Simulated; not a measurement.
# Gradients around a point defect in SnO2 with fluorine replacing O

Defect: fluorine replacing O, cell charge +1, 24 atoms; a supercell of SnO2 (rutile type, P4_2/mnm) built from a measured structure from the Crystallography Open Database (COD), with the ions relaxed around the defect (PBE).

Space group Fmm2 (No. 42); a = 6.3730, b = 13.4011, c = 13.4011 Å.

| site | Wyckoff | site symmetry | x | y | z |
| --- | --- | --- | --- | --- | --- |
| Sn1 | 4a | mm2 | 0.0000 | 0.0000 | 0.0050 |
| Sn2 | 4a | mm2 | 0.5000 | 0.0000 | 0.9972 |
| Sn3 | 8c | m.. | 0.0000 | 0.7479 | 0.7515 |
| Sn5 | 8d | .m. | 0.7441 | 0.0000 | 0.7443 |
| Sn7 | 8b | ..2 | 0.7500 | 0.2500 | 0.0008 |
| F | 4a | mm2 | 0.0000 | 0.0000 | 0.8481 |
| O10 | 4a | mm2 | 0.5000 | 0.0000 | 0.8443 |
| O11 | 8c | m.. | 0.0000 | 0.7491 | 0.5988 |
| O13 | 16e | 1 | 0.7540 | 0.8489 | 0.7529 |
| O15 | 16e | 1 | 0.7523 | 0.0962 | 0.9975 |
| O17 | 4a | mm2 | 0.0000 | 0.0000 | 0.6538 |
| O18 | 4a | mm2 | 0.5000 | 0.0000 | 0.6517 |
| O19 | 8c | m.. | 0.5000 | 0.7510 | 0.9038 |

One atom of each set is listed; the run and its k-mesh use a cell of 24 atoms with edges of 7.42, 7.42, 7.42 Å.

Method: Kohn–Sham DFT, r2SCAN, plane waves and PAW, scalar-relativistic, 500 eV cutoff, Γ-centred 4×4×4 k-points, Fermi–Dirac smearing 0.01 eV, cell charge +1.

Conventions: |V_zz| ≥ |V_yy| ≥ |V_xx|, η = (V_xx − V_yy)/V_zz, C_Q = eQV_zz/h.

Moments used: Q(17O) = -25.58 mb. A dash for C_Q marks nuclei without such a moment.

The last gradient column comes from a run on the pure host: its own cell of 6 atoms at the same lattice, r2SCAN, 7×7×10 k-points, ions relaxed with PBE. Small differences can come from the two k-meshes.

(1) List the sites by distance from the defect with their parameters.

## Answers

(1) The run is not spin-polarised.

```
site  atoms alike  distance (Å)  V_zz (10²¹ V/m²)     η  C_Q (MHz)  V_zz (η) in the pure host
   F            1          0.00             -9.80  0.31          –            O -10.31 (0.12)
 Sn1            1          2.10             -9.55  0.77          –                5.65 (0.52)
 Sn5            2          2.14             14.16  0.07          –                5.65 (0.52)
 O17            1          2.60            -11.59  0.06       7.17              -10.31 (0.12)
 O15            4          2.86            -10.25  0.10       6.34              -10.31 (0.12)
 O13            4          2.86            -10.78  0.32       6.67              -10.31 (0.12)
 O10            1          3.19            -11.13  0.00       6.89              -10.31 (0.12)
 O19            2          3.45            -10.44  0.17       6.46              -10.31 (0.12)
 Sn3            2          3.62              5.92  0.33          –                5.65 (0.52)
 Sn2            1          3.76             -7.10  0.30          –                5.65 (0.52)
 O18            1          4.07             -9.55  0.02       5.91              -10.31 (0.12)
 Sn7            2          4.24             -5.27  0.70          –                5.65 (0.52)
 O11            2          4.74            -10.40  0.16       6.44              -10.31 (0.12)
```

Against the pure host, among the host's own atoms, the gradient tensor moves most on Sn5 at 2.14 Å, by 11.69 along its most changed direction (V_zz from 5.65 to 14.16); on O11, the farthest listed (4.74 Å), it moves by 0.52. On Sn1, Sn2 and Sn7 the largest value lies along another axis than in the host, so the two V_zz can't be compared directly.

The impurity has 3 Sn at 2.10–2.14 Å.

The defect repeats with the cell of 24 atoms, so it feels its images. O10, Sn2, O18, Sn7 and O11 lie about as near to a second image as to the first, so V_zz and η there (zeros too) aren't those beside a lone defect. The relaxation keeps the site symmetry mm2 of the start, so the impurity can move only along its axis; a start off the site could end lower. A uniform background compensates the cell's charge. Without spin–orbit coupling (the program notes it for Sn) the gradients can shift by some per cent, and by up to a factor of two, as the program warns. With these PAW files V_zz is typically within 2 to 3 % of all-electron values, but misses above 10 % occur on Sn.

Hardware: 1 thread of Arm Neoverse V1 (aarch64; 8 cores open to the job, memory cap 3.0 GiB, no GPU), a shared host with a load of 0.5 a core. Wall time 4 min, CPU time 4 min, peak memory 1.6 GiB.
